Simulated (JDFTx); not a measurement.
# CuO (Pm-3m) in JDFTx: notebook

The runs below take CuO through band structure, with PBE+U.

All numbers are computed with JDFTx 1.7.0 (patched build); they aren't measurements. Logs are shortened: lines on timing, memory, paths and dates and some standing lists are left out, and cuts for length are marked. The log counts tension as positive stress, the text compression.

## (1) Starting point

Symmetry: Pm-3m, No. 221, cubic system. Conventional cell: a = 2.553 Å, b = 2.553 Å, c = 2.553 Å, α = 90.00°, β = 90.00°, γ = 90.00°. Cu (site symmetry m-3m) is surrounded by 8 O at 2.21 Å. Around O (site symmetry m-3m) lie 8 Cu at 2.21 Å.

Measurements of this composition are mostly on another form, of space group No. 15.

## (2) Band structure, PBE+U

bands.in reads:

```
lattice \
    4.8236215721     0.0000000000     0.0000000000 \
    0.0000000000     4.8236215721     0.0000000000 \
    0.0000000000     0.0000000000     4.8236215721
coords-type Cartesian
ion Cu     0.0000000000     0.0000000000     0.0000000000 1
ion O      2.4118107861     2.4118107861     2.4118107861 1

ion-species pseudo/Cu.upf
ion-species pseudo/O.upf
elec-cutoff 46 368
elec-ex-corr gga-PBE
elec-smearing Fermi 0.0018374661
elec-n-bands 19
add-U Cu d 0.036749
electronic-minimize nIterations 30 energyDiffThreshold 1e-06
davidson-band-ratio 1.3
forces-output-coords Cartesian
include path.kpoints
symmetries none
fix-electron-density run.$VAR

dump-name bands.$VAR
dump End Ecomponents EigStats BandEigs Kpoints Forces
```

path.kpoints reads:

```
kpoint +0.0000000000 +0.0000000000 +0.0000000000 0.020000000000
kpoint +0.0000000000 +0.0833333333 +0.0000000000 0.020000000000
kpoint +0.0000000000 +0.1666666667 +0.0000000000 0.020000000000
kpoint +0.0000000000 +0.2500000000 +0.0000000000 0.020000000000
kpoint +0.0000000000 +0.3333333333 +0.0000000000 0.020000000000
kpoint +0.0000000000 +0.4166666667 +0.0000000000 0.020000000000
kpoint +0.0000000000 +0.5000000000 +0.0000000000 0.020000000000
kpoint +0.0833333333 +0.5000000000 +0.0000000000 0.020000000000
kpoint +0.1666666667 +0.5000000000 +0.0000000000 0.020000000000
kpoint +0.2500000000 +0.5000000000 +0.0000000000 0.020000000000
kpoint +0.3333333333 +0.5000000000 +0.0000000000 0.020000000000
kpoint +0.4166666667 +0.5000000000 +0.0000000000 0.020000000000
kpoint +0.5000000000 +0.5000000000 +0.0000000000 0.020000000000
kpoint +0.4444444444 +0.4444444444 +0.0000000000 0.020000000000
kpoint +0.3888888889 +0.3888888889 +0.0000000000 0.020000000000
kpoint +0.3333333333 +0.3333333333 +0.0000000000 0.020000000000
kpoint +0.2777777778 +0.2777777778 +0.0000000000 0.020000000000
kpoint +0.2222222222 +0.2222222222 +0.0000000000 0.020000000000
kpoint +0.1666666667 +0.1666666667 +0.0000000000 0.020000000000
kpoint +0.1111111111 +0.1111111111 +0.0000000000 0.020000000000
kpoint +0.0555555556 +0.0555555556 +0.0000000000 0.020000000000
kpoint +0.0000000000 +0.0000000000 +0.0000000000 0.020000000000
kpoint +0.0454545455 +0.0454545455 +0.0454545455 0.020000000000
kpoint +0.0909090909 +0.0909090909 +0.0909090909 0.020000000000
kpoint +0.1363636364 +0.1363636364 +0.1363636364 0.020000000000
kpoint +0.1818181818 +0.1818181818 +0.1818181818 0.020000000000
kpoint +0.2272727273 +0.2272727273 +0.2272727273 0.020000000000
kpoint +0.2727272727 +0.2727272727 +0.2727272727 0.020000000000
kpoint +0.3181818182 +0.3181818182 +0.3181818182 0.020000000000
kpoint +0.3636363636 +0.3636363636 +0.3636363636 0.020000000000
kpoint +0.4090909091 +0.4090909091 +0.4090909091 0.020000000000
kpoint +0.4545454545 +0.4545454545 +0.4545454545 0.020000000000
kpoint +0.5000000000 +0.5000000000 +0.5000000000 0.020000000000
kpoint +0.4500000000 +0.5000000000 +0.4500000000 0.020000000000
kpoint +0.4000000000 +0.5000000000 +0.4000000000 0.020000000000
kpoint +0.3500000000 +0.5000000000 +0.3500000000 0.020000000000
kpoint +0.3000000000 +0.5000000000 +0.3000000000 0.020000000000
kpoint +0.2500000000 +0.5000000000 +0.2500000000 0.020000000000
kpoint +0.2000000000 +0.5000000000 +0.2000000000 0.020000000000
kpoint +0.1500000000 +0.5000000000 +0.1500000000 0.020000000000
kpoint +0.1000000000 +0.5000000000 +0.1000000000 0.020000000000
kpoint +0.0500000000 +0.5000000000 +0.0500000000 0.020000000000
kpoint +0.0000000000 +0.5000000000 +0.0000000000 0.020000000000
kpoint +0.5000000000 +0.5000000000 +0.0000000000 0.020000000000
kpoint +0.5000000000 +0.5000000000 +0.0833333333 0.020000000000
kpoint +0.5000000000 +0.5000000000 +0.1666666667 0.020000000000
kpoint +0.5000000000 +0.5000000000 +0.2500000000 0.020000000000
kpoint +0.5000000000 +0.5000000000 +0.3333333333 0.020000000000
kpoint +0.5000000000 +0.5000000000 +0.4166666667 0.020000000000
kpoint +0.5000000000 +0.5000000000 +0.5000000000 0.020000000000
```

Potentials or basis: PseudoDojo-SR-PBE-0.5-standard with smoothed tails.

Launch:

```
jdftx -c 1 -i bands.in -o bands.out
```

Output:

```text
*************** JDFTx 1.7.0 (patched build) ***************

Input parsed successfully to the following command list (including defaults):
[... the input with its defaults ...]

---------- Initializing the Grid ----------
R =
[      4.82362            0            0  ]
[            0      4.82362            0  ]
[            0            0      4.82362  ]
unit cell volume = 112.233
G =
[    1.30259          0          0  ]
[          0    1.30259          0  ]
[          0          0    1.30259  ]
Minimum fftbox size, Smin = [  44  44  44  ]
Chosen fftbox size, S = [  48  48  48  ]

---------- Initializing tighter grid for wavefunction operations ----------
R =
[      4.82362            0            0  ]
[            0      4.82362            0  ]
[            0            0      4.82362  ]
unit cell volume = 112.233
G =
[    1.30259          0          0  ]
[          0    1.30259          0  ]
[          0          0    1.30259  ]
Minimum fftbox size, Smin = [  32  32  32  ]
Chosen fftbox size, S = [  32  32  32  ]

---------- Exchange Correlation functional ----------
Initalized PBE GGA exchange.
Initalized PBE GGA correlation.

---------- Setting up pseudopotentials ----------
Width of ionic core gaussian charges (only for fluid interactions / plotting) set to 0

Reading pseudopotential file 'pseudo/Cu.upf':
  'Cu' pseudopotential, 'PBE' functional
  Generated using ONCVPSP code by D. R. Hamann
  19 valence electrons, 4 orbitals, 6 projectors, 1001 radial grid points, with lMax = 2
    3S    l: 0   occupation:  2.0   eigenvalue: -4.215294
    3P    l: 1   occupation:  6.0   eigenvalue: -2.651240
    3D    l: 2   occupation: 10.0   eigenvalue: -0.185165
    4S    l: 0   occupation:  1.0   eigenvalue: -0.169411
  Core radius for overlap checks: 1.70 bohrs.

Reading pseudopotential file 'pseudo/O.upf':
  'O' pseudopotential, 'PBE' functional
  Generated using ONCVPSP code by D. R. Hamann
  6 valence electrons, 2 orbitals, 5 projectors, 936 radial grid points, with lMax = 2
    2S    l: 0   occupation:  2.0   eigenvalue: -0.880572
    2P    l: 1   occupation:  4.0   eigenvalue: -0.331869
  Core radius for overlap checks: 1.39 bohrs.

Initialized 2 species with 2 total atoms.

Folded 50 k-points by 1x1x1 to 50 k-points.

---------- Setting up k-points, bands, fillings ----------
No reducable k-points.
Computing the number of bands and number of electrons
Calculating initial fillings.
nElectrons:  25.000000   nBands: 19   nStates: 50

----- Setting up reduced wavefunction bases (one per k-point) -----
average nbasis = 1673.700 , ideal nbasis = 1672.440

---------- Setting up ewald sum ----------
Optimum gaussian width for ewald sums = 1.714398 bohr.
Real space sum over 1331 unit cells with max indices [  5  5  5  ]
Reciprocal space sum over 2197 terms with max indices [  6  6  6  ]

---------- Allocating electronic variables ----------
Reading n from file 'run.n' ... done
Reading rhoAtom from file 'run.rhoAtom' ... done
Initializing wave functions:  linear combination of atomic orbitals
Note: number of bands (19) exceeds available atomic orbitals (14)

----------- Band structure minimization -------------
Minimization will be done independently for each quantum number.

---- Minimization of quantum number:     0  [ +0.0000000 +0.0000000 +0.0000000 ]  0.040000000 ----
BandDavidson: Iter:   0  Eband: +0.084975846130556
BandDavidson: Iter:   1  Eband: +0.061693678312956  dEband: -2.328217e-02
BandDavidson: Iter:   2  Eband: +0.059095434374521  dEband: -2.598244e-03
BandDavidson: Iter:   3  Eband: +0.058917386063898  dEband: -1.780483e-04
[... 569 lines of inner loops ...]
BandDavidson: Iter:   4  Eband: +0.039364658715558  dEband: -4.162228e-06
BandDavidson: Iter:   5  Eband: +0.039364224947599  dEband: -4.337680e-07
BandDavidson: Converged (dEband<1.000000e-06)
	FillingsUpdate:  mu: +0.595179719  nElectrons: 25.000000
WARNING: these k-points are no uniform mesh, so that mu and the fillings of partly filled bands are only those of these points: take mu from the calculation that made the density or potential.

Dumping 'bands.eigStats' ...
	eMin: -3.530465 at state 42 ( [ +0.000000 +0.500000 +0.000000 ] spin 0 )
	HOMO: +0.594714 at state 47 ( [ +0.500000 +0.500000 +0.333333 ] spin 0 )
	mu  : +0.595180
	LUMO: +0.597338 at state 31 ( [ +0.454545 +0.454545 +0.454545 ] spin 0 )
	eMax: +1.598309 at state 9 ( [ +0.250000 +0.500000 +0.000000 ] spin 0 )
	HOMO-LUMO gap: +0.002624
	Optical gap  : +0.006538 at state 33 ( [ +0.450000 +0.500000 +0.450000 ] spin 0 )
Done!
[note: mu, HOMO and LUMO in a band run belong to the points of the path alone and aren't those of the crystal]
```

Wall time 11 s (1 thread of Arm Neoverse V1, shared host); peak memory 0.09 GiB.

What came out:

```
Band gap along the path : none (metal or under the smearing width)
```

Levels at the corners of the path, in eV from the Fermi level:
| point | band 11 | band 12 | band 13 | band 14 | band 15 |
| --- | --- | --- | --- | --- | --- |
| Γ | -1.85 | -1.85 | -1.85 | 1.35 | 16.32 |
| X | -1.30 | 0.47 | 0.47 | 7.04 | 8.74 |
| M | -2.41 | -1.37 | -1.03 | 5.71 | 12.16 |
| Γ | -1.85 | -1.85 | -1.85 | 1.35 | 16.32 |
| R | 0.39 | 0.39 | 0.39 | 7.20 | 7.20 |
| X | -1.30 | 0.47 | 0.47 | 7.04 | 8.74 |
| M | -2.41 | -1.37 | -1.03 | 5.71 | 12.16 |
| R | 0.39 | 0.39 | 0.39 | 7.20 | 7.20 |

Caveat: an odd number of electrons without spin polarisation forces a metal; a magnetic or distorted state may lie lower; the run has no spin polarisation; U without spin polarisation on a metal has little footing.

## (3) Band structure, PBE+U

bands.in: that of step 2 with these lines changed.

```diff
@@ -14,3 +14,3 @@
 elec-n-bands 19
-add-U Cu d 0.036749
+add-U Cu d 0.073499
 electronic-minimize nIterations 30 energyDiffThreshold 1e-06
```

path.kpoints is that of step 2.

Potentials or basis: PseudoDojo-SR-PBE-0.5-standard with smoothed tails.

Launch:

```
jdftx -c 1 -i bands.in -o bands.out
```

It took 11 s on 1 thread of Arm Neoverse V1, shared host; peak memory 0.09 GiB.

It converged, with:

| Item | Value |
| --- | --- |
| Band gap along the path | none (metal or under the smearing width) |

Levels at the corners of the path, in eV from the Fermi level:
| point | band 10 | band 11 | band 12 | band 13 | band 14 | band 15 |
| --- | --- | --- | --- | --- | --- | --- |
| Γ | -2.02 | -2.01 | -2.01 | -2.01 | 1.48 | 16.47 |
| X | -1.93 | -1.42 | 0.48 | 0.48 | 7.17 | 8.86 |
| M | -2.58 | -2.58 | -1.55 | -0.98 | 5.88 | 12.28 |
| Γ | -2.02 | -2.01 | -2.01 | -2.01 | 1.48 | 16.47 |
| R | -1.51 | 0.39 | 0.39 | 0.39 | 7.35 | 7.35 |
| X | -1.93 | -1.42 | 0.48 | 0.48 | 7.17 | 8.86 |
| M | -2.58 | -2.58 | -1.55 | -0.98 | 5.88 | 12.28 |
| R | -1.51 | 0.39 | 0.39 | 0.39 | 7.35 | 7.35 |

Caveat: an odd number of electrons without spin polarisation forces a metal; a magnetic or distorted state may lie lower; the run has no spin polarisation; U without spin polarisation on a metal has little footing.

## (4) Band structure, PBE+U

bands.in: that of step 3 with these lines changed.

```diff
@@ -14,3 +14,3 @@
 elec-n-bands 19
-add-U Cu d 0.073499
+add-U Cu d 0.110248
 electronic-minimize nIterations 30 energyDiffThreshold 1e-06
```

path.kpoints is that of step 3.

Launch:

```
jdftx -c 1 -i bands.in -o bands.out
```

Wall time 11 s (1 thread of Arm Neoverse V1, shared host); peak memory 0.09 GiB.

It converged, with:

| Item | Value |
| --- | --- |
| Band gap along the path | none (metal or under the smearing width) |

Levels at the corners of the path, in eV from the Fermi level:
```tsv
point	band 11	band 12	band 13	band 14	band 15
Γ	-1.96	-1.96	-1.96	1.61	16.61
X	-1.53	0.48	0.48	7.30	8.97
M	-2.78	-1.73	-0.93	6.04	12.39
Γ	-1.96	-1.96	-1.96	1.61	16.61
R	0.38	0.38	0.38	7.50	7.50
X	-1.53	0.48	0.48	7.30	8.97
M	-2.78	-1.73	-0.93	6.04	12.39
R	0.38	0.38	0.38	7.50	7.50
```

Caveat: an odd number of electrons without spin polarisation forces a metal; a magnetic or distorted state may lie lower; the run has no spin polarisation; U without spin polarisation on a metal has little footing.

## (5) Band structure, PBE+U

bands.in: that of step 4 with these lines changed.

```diff
@@ -14,3 +14,3 @@
 elec-n-bands 19
-add-U Cu d 0.110248
+add-U Cu d 0.146997
 electronic-minimize nIterations 30 energyDiffThreshold 1e-06
```

path.kpoints is that of step 4.

Potentials or basis: PseudoDojo-SR-PBE-0.5-standard with smoothed tails.

Launch:

```
jdftx -c 1 -i bands.in -o bands.out
```

Output:

```text
*************** JDFTx 1.7.0 (patched build) ***************

Input parsed successfully to the following command list (including defaults):
[... the input with its defaults ...]

---------- Initializing the Grid ----------
R =
[      4.82362            0            0  ]
[            0      4.82362            0  ]
[            0            0      4.82362  ]
unit cell volume = 112.233
G =
[    1.30259          0          0  ]
[          0    1.30259          0  ]
[          0          0    1.30259  ]
Minimum fftbox size, Smin = [  44  44  44  ]
Chosen fftbox size, S = [  48  48  48  ]

---------- Initializing tighter grid for wavefunction operations ----------
R =
[      4.82362            0            0  ]
[            0      4.82362            0  ]
[            0            0      4.82362  ]
unit cell volume = 112.233
G =
[    1.30259          0          0  ]
[          0    1.30259          0  ]
[          0          0    1.30259  ]
Minimum fftbox size, Smin = [  32  32  32  ]
Chosen fftbox size, S = [  32  32  32  ]

---------- Exchange Correlation functional ----------
Initalized PBE GGA exchange.
Initalized PBE GGA correlation.

---------- Setting up pseudopotentials ----------
Width of ionic core gaussian charges (only for fluid interactions / plotting) set to 0

Reading pseudopotential file 'pseudo/Cu.upf':
  'Cu' pseudopotential, 'PBE' functional
  Generated using ONCVPSP code by D. R. Hamann
  19 valence electrons, 4 orbitals, 6 projectors, 1001 radial grid points, with lMax = 2
    3S    l: 0   occupation:  2.0   eigenvalue: -4.215294
    3P    l: 1   occupation:  6.0   eigenvalue: -2.651240
    3D    l: 2   occupation: 10.0   eigenvalue: -0.185165
    4S    l: 0   occupation:  1.0   eigenvalue: -0.169411
  Core radius for overlap checks: 1.70 bohrs.

Reading pseudopotential file 'pseudo/O.upf':
  'O' pseudopotential, 'PBE' functional
  Generated using ONCVPSP code by D. R. Hamann
  6 valence electrons, 2 orbitals, 5 projectors, 936 radial grid points, with lMax = 2
    2S    l: 0   occupation:  2.0   eigenvalue: -0.880572
    2P    l: 1   occupation:  4.0   eigenvalue: -0.331869
  Core radius for overlap checks: 1.39 bohrs.

Initialized 2 species with 2 total atoms.

Folded 50 k-points by 1x1x1 to 50 k-points.

---------- Setting up k-points, bands, fillings ----------
No reducable k-points.
Computing the number of bands and number of electrons
Calculating initial fillings.
nElectrons:  25.000000   nBands: 19   nStates: 50

----- Setting up reduced wavefunction bases (one per k-point) -----
average nbasis = 1673.700 , ideal nbasis = 1672.440

---------- Setting up ewald sum ----------
Optimum gaussian width for ewald sums = 1.714398 bohr.
Real space sum over 1331 unit cells with max indices [  5  5  5  ]
Reciprocal space sum over 2197 terms with max indices [  6  6  6  ]

---------- Allocating electronic variables ----------
Reading n from file 'run.n' ... done
Reading rhoAtom from file 'run.rhoAtom' ... done
Initializing wave functions:  linear combination of atomic orbitals
Note: number of bands (19) exceeds available atomic orbitals (14)

----------- Band structure minimization -------------
Minimization will be done independently for each quantum number.

---- Minimization of quantum number:     0  [ +0.0000000 +0.0000000 +0.0000000 ]  0.040000000 ----
BandDavidson: Iter:   0  Eband: +0.078602488461843
BandDavidson: Iter:   1  Eband: +0.055604405446077  dEband: -2.299808e-02
BandDavidson: Iter:   2  Eband: +0.052949812137968  dEband: -2.654593e-03
BandDavidson: Iter:   3  Eband: +0.052778517376835  dEband: -1.712948e-04
[... 563 lines of inner loops ...]
BandDavidson: Iter:   4  Eband: +0.033190140100671  dEband: -4.265496e-06
BandDavidson: Iter:   5  Eband: +0.033189687936558  dEband: -4.521641e-07
BandDavidson: Converged (dEband<1.000000e-06)
	FillingsUpdate:  mu: +0.581143029  nElectrons: 25.000000
WARNING: these k-points are no uniform mesh, so that mu and the fillings of partly filled bands are only those of these points: take mu from the calculation that made the density or potential.

Dumping 'bands.eigStats' ...
	eMin: -3.515391 at state 42 ( [ +0.000000 +0.500000 +0.000000 ] spin 0 )
	HOMO: +0.580687 at state 8 ( [ +0.166667 +0.500000 +0.000000 ] spin 0 )
	mu  : +0.581143
	LUMO: +0.583030 at state 31 ( [ +0.454545 +0.454545 +0.454545 ] spin 0 )
	eMax: +1.599874 at state 9 ( [ +0.250000 +0.500000 +0.000000 ] spin 0 )
	HOMO-LUMO gap: +0.002343
	Optical gap  : +0.006807 at state 33 ( [ +0.450000 +0.500000 +0.450000 ] spin 0 )
Done!
[note: mu, HOMO and LUMO in a band run belong to the points of the path alone and aren't those of the crystal]
```

It took 11 s on 1 thread of Arm Neoverse V1, shared host; peak memory 0.09 GiB.

What came out:

```
Band gap along the path : none (metal or under the smearing width)
```

Levels at the corners of the path, in eV from the Fermi level:
```tsv
point	band 11	band 12	band 13	band 14	band 15
Γ	-1.90	-1.90	-1.90	1.73	16.75
X	-1.63	0.49	0.49	7.42	9.08
M	-2.98	-1.93	-0.88	6.20	12.50
Γ	-1.90	-1.90	-1.90	1.73	16.75
R	0.38	0.38	0.38	7.64	7.64
X	-1.63	0.49	0.49	7.42	9.08
M	-2.98	-1.93	-0.88	6.20	12.50
R	0.38	0.38	0.38	7.64	7.64
```

Caveat: an odd number of electrons without spin polarisation forces a metal; a magnetic or distorted state may lie lower; the run has no spin polarisation; U without spin polarisation on a metal has little footing.

## (6) Band structure, PBE+U

bands.in: that of step 5 with these lines changed.

```diff
@@ -14,3 +14,3 @@
 elec-n-bands 19
-add-U Cu d 0.146997
+add-U Cu d 0.220496
 electronic-minimize nIterations 30 energyDiffThreshold 1e-06
```

path.kpoints is that of step 5.

Potentials or basis: PseudoDojo-SR-PBE-0.5-standard with smoothed tails.

Launch:

```
jdftx -c 1 -i bands.in -o bands.out
```

It took 11 s on 1 thread of Arm Neoverse V1, shared host; peak memory 0.09 GiB.

The run converged. Its results:

- Band gap along the path: none (metal or under the smearing width)

Levels at the corners of the path, in eV from the Fermi level:
```tsv
point	band 11	band 12	band 13	band 14	band 15
Γ	-1.80	-1.80	-1.80	1.96	17.01
X	-1.83	0.50	0.50	7.66	9.29
M	-3.42	-2.33	-0.78	6.51	12.72
Γ	-1.80	-1.80	-1.80	1.96	17.01
R	0.37	0.37	0.37	7.91	7.91
X	-1.83	0.50	0.50	7.66	9.29
M	-3.42	-2.33	-0.78	6.51	12.72
R	0.37	0.37	0.37	7.91	7.91
```

Caveat: an odd number of electrons without spin polarisation forces a metal; a magnetic or distorted state may lie lower; the run has no spin polarisation; U without spin polarisation on a metal has little footing.

(Part 1 of 2 ends here.)
